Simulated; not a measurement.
# Zn, fcc: geometry optimisation

Theory: DFT, RPBE, plane waves (420 eV) with PAW, scalar-relativistic. (PAW data from PBE, frozen cores regenerated.)

k-point mesh 14×14×14, Fermi-Dirac smearing 0.1 eV, no spin polarisation. Cell and atoms relax.

Starting structure:

```yaml
crystal:
  lattice:
    - [0.0, 1.9665497572, 1.9665497572]
    - [1.9665497572, 0.0, 1.9665497572]
    - [1.9665497572, 1.9665497572, 0.0]
  atoms:
    - { symbol: Zn, position: [0.0, 0.0, 0.0] }
hamiltonian:
  xc: rpbe
  pseudopotentials:
    kind: paw
    paw:
      Zn: "pseudopotentials/Zn.paw"
basis:
  ecutwfc: 420
  fft_grid_basis: typed
kpoints:
  mp_grid: { grid: [14, 14, 14], shift: [0, 0, 0] }
magnetization:
  spin_polarized: false
scf:
  occupations: { method: fermi_dirac, width: 0.1 }
relax:
  max_steps: 60
  f_tol: 0.01
  cell: {}
```

The pressure at the start is 2.9 GPa. By how much does the volume change?

From 15.21 to 15.89 Å³ per atom, 4.5 %. The final cell has a = 3.991 Å.

How much energy does the relaxation gain?

6.0 meV per atom.

Path of the relaxation (the plane waves are chosen anew near the end, which can shift the energy a little):

| step | E − E(final) (meV/atom) | V (Å³/atom) | P (GPa) | max force (eV/Å) |
| --- | --- | --- | --- | --- |
| 0 | 6.02 | 15.211 | 2.95 | 0.000 |
| 1 | 1.05 | 15.672 | 0.86 | 0.000 |
| 2 | 0.66 | 15.870 | 0.07 | 0.000 |
| 3 | 0.67 | 15.889 | 0.00 | 0.000 |
| 4 | 0.00 | 15.889 | 0.02 | 0.000 |

Timing: the RPBE relaxation behind this needed 3 s of wall time on 2 threads (processor not recorded). The program was a development build.
